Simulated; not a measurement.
# Mg started on a Ga site in zincblende GaN, 64 atoms, charge −2

All numbers come from an electronic-structure code (PAW, plane waves, no spin–orbit coupling) at the single k point (¼, ¼, ¼) without its symmetry partners. The atoms were relaxed with PBEsol in a fixed cell; other functionals are single points on those atoms unless said otherwise. The valence top and gap of the host come from its small cell on a dense mesh, with the band extrema sought between the mesh points, lined up by the mean potential, PBEsol gap 1.70 eV, r²SCAN gap 2.17 eV. The charge correction uses an assumed dielectric constant of 9.7.

Cell: a = 8.996 Å, b = 8.996 Å, c = 8.996 Å, α = 90.00°, β = 90.00°, γ = 90.00°.

Nearest atoms after relaxation, from the placed atom (for vacancies from the middle of the vacant sites): N at 2.03 Å, N at 2.03 Å, N at 2.03 Å, N at 2.03 Å, Ga at 3.17 Å, Ga at 3.17 Å, Ga at 3.17 Å, Ga at 3.18 Å.

Chemical potentials μ are those of reference phases of the elements at zero temperature by the same functional (the usual solids, diamond for C, grey Sn, and the molecules H2, N2, O2, F2, Cl2, Br2 and S8).

```csv
functional,E(defect) − E(host) − Σ nμ + q·E_VBM (eV),monopole (eV),alignment (eV),formation energy at E_F = VBM (eV),moment (μB),"wall time, shared host"
PBEsol,3.94,0.94,-0.01,4.87,0.7,15 s on NVIDIA H100 (relaxation)
r²SCAN,4.42,0.94,-0.01,5.35,0.9,9.3 s on NVIDIA H100
```

(1) How does the monopole term follow by hand for this cubic cell?

r²SCAN one-electron levels near the gap (the ten most localised at most), from the host's valence top, not corrected for the charge's images:

```
level (eV)  spin  filling  atoms sharing it  element of the atom with most weight
     -0.20    up     1.00              32.1                                spread
     -0.20    up     1.00              32.2                                spread
     -0.18  down     1.00              32.2                                spread
     -0.18  down     1.00              32.3                                spread
```

The charge may sit partly in a band of the host, at the cell's one k point and not at the band edge; then the formation energy is too high and the charge correction doesn't apply as it stands.

All elements are taken at their own reference at once; growth conditions shift these energies, within the limits that competing phases set.

One k point and a cell of this size can leave errors of several tenths of an eV in such numbers.

## Answers

(1) q²·α·e²/(4πε₀)/(2εL) with the Madelung constant α = 2.837 and e²/4πε₀ = 14.40 eV·Å: 4 × 2.837 × 14.40 / (2 × 9.7 × 8.996) = 0.94 eV.
